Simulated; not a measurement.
Input, command and steps of a relaxation.

```yaml
crystal:
  lattice:
    - [-0.034069749, -4.8289898594, 3.0687222515]
    - [-4.8289189266, -0.0340731388, 3.0687170363]
    - [-4.8785650337, -4.8786291868, -3.0926754491]
  atoms:
    - { symbol: O, position: [0.2426365442, 0.2411909103, 0.4545097043] }
    - { symbol: O, position: [0.5735134104, 0.572047927, 0.1436235449] }
    - { symbol: O, position: [0.8828040984, 0.881365764, 0.8084532594] }
    - { symbol: O, position: [0.1201607755, 0.1187538064, 0.1922475785] }
    - { symbol: O, position: [0.4178105745, 0.416400093, 0.8529075811] }
    - { symbol: O, position: [0.7599482945, 0.7585186504, 0.5538587236] }
    - { symbol: O, position: [0.638219147, 0.0474213038, 0.1705530025] }
    - { symbol: O, position: [0.9572842969, 0.3706919577, 0.8204745111] }
    - { symbol: O, position: [0.3007427352, 0.6844003732, 0.5051989841] }
    - { symbol: O, position: [0.0488638096, 0.6367930998, 0.1705651166] }
    - { symbol: O, position: [0.3721223618, 0.955866134, 0.8204853419] }
    - { symbol: O, position: [0.685825549, 0.2993196866, 0.5052062357] }
    - { symbol: Mo, position: [0.3246707136, 0.3232508858, 0.6586582277] }
    - { symbol: Mo, position: [0.3580342291, 0.3566073939, 0.1411558942] }
    - { symbol: Mo, position: [0.6377269707, 0.6363016681, 0.8588338812] }
    - { symbol: Sn, position: [0.6732566365, 0.6718277606, 0.347065403] }
    - { symbol: Sn, position: [0.0020295112, 0.0006010212, 0.9951444607] }
    - { symbol: Sn, position: [0.9987287609, 0.9973054269, 0.5032833549] }
  symmetry: { detect: false }
basis:
  ecutwfc: 420
kpoints:
  mp_grid: { grid: [4, 4, 3] }
hamiltonian:
  xc: pbe
scf:
  occupations: { method: gaussian, width: 0.1 }
  lower_state_search: "off"
output:
  forces: true
  stress: true
  eigenvalues: true
relax:
  adjacent_minimum: "off"
  f_tol: 0.04
  max_steps: 25
  cell: { stress_tol: 0.3 }
```

```bash
dft run input.yaml --threads 4 --pin off --max-ram 9216MiB --backend cpu --events-out ev --progress --plain --runs-dir out
```

Theory: DFT PBE, scalar-relativistic, plane waves, PAW.

Of 3 frames 3 are shown, positions in Å and forces in eV/Å; the SCF threshold varies from step to step. Steps run on the plane waves of an earlier cell, with a Pulay correction in the pressure. The basis is chosen afresh for the last frame, the zero of the energies, and can be on the way; energy and pressure step there, also at an unchanged geometry.

```xyz
18
Lattice="-0.0341 -4.8290 3.0687 -4.8289 -0.0341 3.0687 -4.8786 -4.8786 -3.0927" Properties=species:S:1:pos:R:3:forces:R:3 pbc="T T T" step=1 free_energy_over_end_meV_per_atom=0.03 pressure_GPa=0.07
O    -3.3903   -3.3973    0.0791   -0.0170   -0.0160   -0.0040
O    -3.4826   -3.4897    3.0712    0.0250    0.0260    0.0390
O    -8.2302   -8.2372    2.9135    0.0110    0.0110    0.0010
O    -1.5154   -1.5222    0.1386    0.0050    0.0040   -0.0120
O    -6.1860   -6.1928   -0.0778    0.0160    0.0160    0.0070
O    -6.3908   -6.3977    2.9468   -0.0050   -0.0040    0.0000
O    -1.0828   -3.9156    1.5766   -0.0330    0.0120   -0.0090
O    -5.8254   -8.6381    1.5377    0.0030    0.0000   -0.0110
O    -5.7798   -3.9403    1.4607   -0.0010    0.0070    0.0000
O    -3.9088   -1.0898    1.5766    0.0110   -0.0320   -0.0080
O    -8.6313   -5.8324    1.5377    0.0000    0.0030   -0.0110
O    -3.9334   -5.7868    1.4607    0.0070   -0.0010    0.0000
Mo   -4.7853   -4.7922   -0.0487   -0.0010   -0.0010    0.0010
Mo   -2.4229   -2.4297    1.7565    0.0320    0.0310    0.0130
Mo   -7.2843   -7.2912    1.2535   -0.0500   -0.0500   -0.0020
Sn   -4.9603   -4.9672    3.0543    0.0000    0.0000   -0.0040
Sn   -4.8578   -4.8648   -3.0696   -0.0020   -0.0020    0.0090
Sn   -7.3052   -7.3122    4.5688   -0.0030   -0.0030   -0.0070
18
Lattice="-0.0353 -4.8296 3.0706 -4.8297 -0.0353 3.0706 -4.8786 -4.8786 -3.0915" Properties=species:S:1:pos:R:3:forces:R:3 pbc="T T T" step=2 free_energy_over_end_meV_per_atom=0.02 pressure_GPa=0.01
O    -3.3907   -3.3976    0.0806   -0.0170   -0.0170   -0.0130
O    -3.4828   -3.4897    3.0740    0.0080    0.0090    0.0360
O    -8.2320   -8.2389    2.9179    0.0050    0.0050   -0.0110
O    -1.5155   -1.5223    0.1390    0.0030    0.0030    0.0010
O    -6.1862   -6.1930   -0.0720    0.0070    0.0070   -0.0090
O    -6.3925   -6.3993    2.9509   -0.0050   -0.0050   -0.0030
O    -1.0861   -3.9171    1.5771   -0.0120    0.0120    0.0010
O    -5.8265   -8.6397    1.5402    0.0020   -0.0050   -0.0030
O    -5.7797   -3.9403    1.4630   -0.0010    0.0020    0.0020
O    -3.9104   -1.0931    1.5771    0.0120   -0.0120    0.0010
O    -8.6330   -5.8334    1.5402   -0.0050    0.0020   -0.0030
O    -3.9335   -5.7866    1.4630    0.0020   -0.0010    0.0020
Mo   -4.7857   -4.7925   -0.0468    0.0100    0.0100    0.0050
Mo   -2.4221   -2.4289    1.7591    0.0140    0.0140   -0.0020
Mo   -7.2866   -7.2934    1.2580   -0.0160   -0.0160   -0.0120
Sn   -4.9614   -4.9682    3.0568   -0.0050   -0.0050   -0.0140
Sn   -4.8582   -4.8650   -3.0698   -0.0050   -0.0050    0.0190
Sn   -7.3073   -7.3141    4.5731    0.0010    0.0010    0.0050
18
Lattice="-0.0353 -4.8296 3.0706 -4.8297 -0.0353 3.0706 -4.8786 -4.8786 -3.0915" Properties=species:S:1:pos:R:3:forces:R:3 pbc="T T T" step=3 free_energy_over_end_meV_per_atom=0.00 pressure_GPa=0.01
O    -3.3907   -3.3976    0.0806   -0.0170   -0.0170   -0.0130
O    -3.4828   -3.4897    3.0740    0.0080    0.0080    0.0360
O    -8.2320   -8.2389    2.9179    0.0050    0.0050   -0.0110
O    -1.5155   -1.5223    0.1390    0.0030    0.0030    0.0010
O    -6.1862   -6.1930   -0.0720    0.0070    0.0070   -0.0090
O    -6.3925   -6.3993    2.9509   -0.0050   -0.0040   -0.0030
O    -1.0861   -3.9171    1.5771   -0.0120    0.0120    0.0010
O    -5.8265   -8.6397    1.5402    0.0020   -0.0050   -0.0030
O    -5.7797   -3.9403    1.4630   -0.0010    0.0020    0.0020
O    -3.9104   -1.0931    1.5771    0.0120   -0.0120    0.0010
O    -8.6330   -5.8334    1.5402   -0.0050    0.0020   -0.0030
O    -3.9335   -5.7866    1.4630    0.0020   -0.0010    0.0020
Mo   -4.7857   -4.7925   -0.0468    0.0100    0.0100    0.0050
Mo   -2.4221   -2.4289    1.7591    0.0140    0.0140   -0.0020
Mo   -7.2866   -7.2934    1.2580   -0.0160   -0.0160   -0.0120
Sn   -4.9614   -4.9682    3.0568   -0.0050   -0.0050   -0.0140
Sn   -4.8582   -4.8650   -3.0698   -0.0050   -0.0050    0.0190
Sn   -7.3073   -7.3141    4.5731    0.0010    0.0010    0.0050
```

It took 56 s on 4 threads of Arm Neoverse V1, with other jobs on the host, peak memory 1 GiB.

The k mesh is coarse.